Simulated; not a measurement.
Ge started on a Zn site in chalcopyrite ZnSiP2, 64 atoms, charge +2

All numbers come from an electronic-structure code (PAW, plane waves, no spin–orbit coupling) at the single k point (¼, ¼, ¼) without its symmetry partners. The atoms were relaxed with PBEsol in a fixed cell; other functionals are single points on those atoms unless said otherwise. The valence top and gap of the host come from the perfect supercell at Γ, which can miss a band edge that doesn't fold there, PBEsol gap 1.13 eV, HSE06 gap 1.97 eV. The charge correction uses an assumed dielectric constant of 11.

Cell: a = 10.705 Å, b = 10.705 Å, c = 10.445 Å, α = 90.00°, β = 90.00°, γ = 90.00°.

Nearest atoms after relaxation, from the placed atom (for vacancies from the middle of the vacant sites): P at 2.37 Å, P at 2.37 Å, P at 2.37 Å, P at 2.37 Å.

Chemical potentials μ are those of reference phases of the elements at zero temperature by the same functional (the usual solids, diamond for C, grey Sn, and the molecules H2, N2, O2, F2, Cl2, Br2 and S8).

```csv
functional,E(defect) − E(host) − Σ nμ + q·E_VBM (eV),monopole (eV),alignment (eV),formation energy at E_F = VBM (eV),moment (μB),"wall time, shared host"
PBEsol,-0.01,0.70,-0.03,0.66,0 (no spin),63 s on 8 threads of Platinum 8259CL (relaxation)
HSE06,-0.69,0.70,0.00,0.01,0 (no spin),5.4 min on 8 threads of Platinum 8259CL
```

HSE06 one-electron levels near the gap (the ten most localised at most), from the host's valence top, not corrected for the charge's images:

```tsv
level (eV)	spin	filling	atoms sharing it	element of the atom with most weight
-0.20	both	2.00	48.9	spread
2.02	both	0.00	19.3	spread
```

All elements are taken at their own reference at once; growth conditions shift these energies, within the limits that competing phases set.

One k point and a cell of this size can leave errors of several tenths of an eV in such numbers.
